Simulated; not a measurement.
The calculation used DFT PBE, scalar-relativistic, plane waves, PAW. Settings: cutoff 420 eV, Γ-centred meshes spaced at most about 0.3 Å⁻¹, and about 0.25 Å⁻¹ or finer for metals (2π included), Gaussian smearing. No spin polarisation.

Temperature and zero-point effects are left out.

Compare these two cells of LiGe4N3, each relaxed at this level.

A.

```yaml
crystal:
  lattice:
    - [3.06580, 0.00000, 0.00000]
    - [-1.53290, 2.65506, 0.00000]
    - [0.00000, 0.00000, 13.05004]
  atoms:
    - { symbol: Li, position: [0.00000, 0.00000, 0.00000] }
    - { symbol: Ge, position: [0.66667, 0.33333, 0.18461] }
    - { symbol: Ge, position: [0.33333, 0.66667, 0.81539] }
    - { symbol: Ge, position: [0.66667, 0.33333, 0.60416] }
    - { symbol: Ge, position: [0.33333, 0.66667, 0.39584] }
    - { symbol: N, position: [0.33333, 0.66667, 0.11276] }
    - { symbol: N, position: [0.66667, 0.33333, 0.88724] }
    - { symbol: N, position: [0.00000, 0.00000, 0.50000] }
```

B.

```yaml
crystal:
  lattice:
    - [5.09316, 0.00000, 0.00000]
    - [0.00000, 3.08905, 0.00000]
    - [-1.74479, 0.00000, 7.46461]
  atoms:
    - { symbol: Li, position: [0.38138, 0.00000, 0.55222] }
    - { symbol: Ge, position: [0.99276, 0.00000, 0.75375] }
    - { symbol: Ge, position: [0.18491, 0.50000, 0.15945] }
    - { symbol: Ge, position: [0.56771, 0.50000, 0.86934] }
    - { symbol: Ge, position: [0.72270, 0.00000, 0.31469] }
    - { symbol: N, position: [0.55484, 0.50000, 0.14155] }
    - { symbol: N, position: [0.97316, 0.50000, 0.92625] }
    - { symbol: N, position: [0.10613, 0.00000, 0.28275] }
```

Question: Which would you expect to be lower, and how large is the difference?

Answer: B is lower, by 74 meV/atom. A has space group P-3m1 (No. 164), 13.3 Å³/atom and no gap on its mesh; B has space group Pm (No. 6), 14.7 Å³/atom and no gap. Counting N atoms around Ge and Li (those within 1.25 times the shortest such distance or 1.15 times the sum of covalent radii; a slash parts the counts of unlike sites), A has Li 6, Ge 3 and B has Li 1, Ge 2/3/4. Even the lower one lies +0.11 eV/atom against the reference forms of the elements (uncorrected), a margin that errors in the energy of the gaseous reference can exceed. Both come from invented guesses.

Weakly bound directions are ill-defined at this level, which has no dispersion term (P-3m1), and this can change margins and order among such cells. The zero gap of P-3m1, Pm may come from the functional, which often closes small gaps. Cells relaxed within their symmetry can be saddle points.
